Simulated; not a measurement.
Theory: DFT PBE, scalar-relativistic, plane waves, PAW. All cells share a 420 eV cutoff and Γ-centred k meshes spaced at most about 0.3 Å⁻¹ (about 0.25 or finer for metals, 2π included). No spin polarisation.

These are static total energies at zero pressure.

Task: Order these relaxed structures of ZnSi₂N₂ by energy, lowest first, with the energy over the lowest of them.
A.

```
Zn Si N
1.0
     2.86077    0.00000    0.00000
    -1.43038    2.47750    0.00000
     0.00000    0.00000    9.81931
Zn Si N
1 2 2
Direct
  0.00000 0.00000 0.00000
  0.33333 0.66667 0.76118
  0.66667 0.33333 0.23882
  0.33333 0.66667 0.30046
  0.66667 0.33333 0.69954
```

B.

```
Zn Si N
1.0
    -1.37311    1.37311    7.40722
     1.37311   -1.37311    7.40722
     1.37311    1.37311   -7.40722
Zn Si N
1 2 2
Cartesian
  0.0000 0.0000 0.0000
  0.0000 0.0000 9.9734
  0.0000 0.0000 4.8410
  0.0000 0.0000 11.9342
  0.0000 0.0000 2.8802
```

Result: A (0 meV/atom), B (484 meV/atom). Forms: A P-3m1; B I4/mmm. Both come from invented guesses.

No dispersion correction is applied, so the spacing and binding between layers, chains or molecules are poorly described (P-3m1), and this can change margins and order among such cells. Cells relaxed within their symmetry can be saddle points. Some types were kept out of the candidates beforehand, so the set may lack a known form.
